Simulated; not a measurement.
**S started midway between two neighbours in rocksalt PbS, 65 atoms, charge −1**

All numbers come from an electronic-structure code (PAW, plane waves, no spin–orbit coupling) at the single k point (¼, ¼, ¼) without its symmetry partners. The atoms were relaxed with PBEsol in a fixed cell; other functionals are single points on those atoms unless said otherwise. The valence top and gap of the host come from its small cell on a dense mesh, with the band extrema sought between the mesh points, lined up by the mean potential, PBEsol gap 0.19 eV, r²SCAN gap 0.55 eV. The charge correction uses an assumed dielectric constant of 170.

Relaxed structure:

```
S Pb
1.0
    11.80000    0.00000    0.00000
     0.00000   11.80000    0.00000
     0.00000    0.00000   11.80000
S Pb
33 32
Direct
  0.25189 0.00009 0.99986
  0.25145 0.99971 0.49987
  0.25174 0.50000 0.00103
  0.20086 0.44934 0.45064
  0.75189 0.00003 0.99981
  0.75157 0.99966 0.49980
  0.75185 0.50003 0.99979
  0.75142 0.49951 0.49977
  0.00192 0.25009 0.99931
  0.99982 0.24797 0.49913
  0.00236 0.75034 0.00026
  0.00154 0.75111 0.50025
  0.50216 0.25054 0.00011
  0.50289 0.24980 0.50006
  0.50256 0.75075 0.00104
  0.50407 0.75242 0.50121
  0.00187 0.99959 0.24981
  0.00233 0.00044 0.75007
  0.00005 0.49944 0.24792
  0.00179 0.50041 0.75086
  0.50212 0.00027 0.25027
  0.50252 0.00129 0.75047
  0.50309 0.50020 0.24957
  0.50433 0.50149 0.75238
  0.25141 0.24803 0.24778
  0.25212 0.25006 0.75063
  0.25211 0.75105 0.24959
  0.25326 0.75265 0.75236
  0.75153 0.24993 0.24972
  0.75219 0.25048 0.74997
  0.75217 0.75017 0.25025
  0.75306 0.75068 0.75045
  0.30010 0.54827 0.54941
  0.00167 0.00128 0.00097
  0.00002 0.00305 0.50030
  0.00012 0.50057 0.00296
  0.98481 0.50667 0.50626
  0.50280 0.99976 0.99948
  0.50423 0.99784 0.50004
  0.50432 0.50030 0.99780
  0.51809 0.49504 0.49470
  0.25237 0.24825 0.00279
  0.25831 0.23319 0.50593
  0.25217 0.75245 0.99784
  0.24693 0.76629 0.49478
  0.75310 0.24975 0.00089
  0.75482 0.24811 0.50024
  0.75162 0.75096 0.99952
  0.74966 0.75236 0.50009
  0.25226 0.00280 0.24798
  0.25207 0.99784 0.75221
  0.25800 0.50599 0.23418
  0.24677 0.49495 0.76720
  0.75297 0.00107 0.24947
  0.75152 0.99972 0.75066
  0.75475 0.50040 0.24796
  0.74962 0.50026 0.75223
  0.00523 0.25339 0.25324
  0.00221 0.25045 0.75034
  0.00218 0.75065 0.25023
  0.00226 0.75082 0.75064
  0.50255 0.25028 0.25013
  0.50253 0.25048 0.75048
  0.50250 0.75064 0.25019
  0.49966 0.74786 0.74771
```

Chemical potentials μ are those of reference phases of the elements at zero temperature by the same functional (the usual solids, diamond for C, grey Sn, and the molecules H2, N2, O2, F2, Cl2, Br2 and S8).

```tsv
functional	E(defect) − E(host) − Σ nμ + q·E_VBM (eV)	monopole (eV)	alignment (eV)	formation energy at E_F = VBM (eV)	moment (μB)	wall time, shared host
PBEsol	2.86	0.01	-0.04	2.83	0.0	34 s on NVIDIA H100 (relaxation)
r²SCAN	3.60	0.01	-0.04	3.57	0.7	16 s on NVIDIA H100
```

Problem. How does the monopole term follow by hand for this cubic cell?

Solution. q²·α·e²/(4πε₀)/(2εL) with the Madelung constant α = 2.837 and e²/4πε₀ = 14.40 eV·Å: 1 × 2.837 × 14.40 / (2 × 170 × 11.800) = 0.01 eV.

r²SCAN one-electron levels near the gap (the ten most localised at most), from the host's valence top, not corrected for the charge's images:

```csv
level (eV),spin,filling,atoms sharing it,element of the atom with most weight
-0.29,up,1.00,15.3,S
-0.29,up,1.00,15.4,S
-0.29,down,1.00,15.4,S
-0.28,down,1.00,15.4,S
```

The charge may sit partly in a band of the host, at the cell's one k point and not at the band edge; then the formation energy is too high and the charge correction doesn't apply as it stands.

All elements are taken at their own reference at once; growth conditions shift these energies, within the limits that competing phases set.

One k point and a cell of this size can leave errors of several tenths of an eV in such numbers.
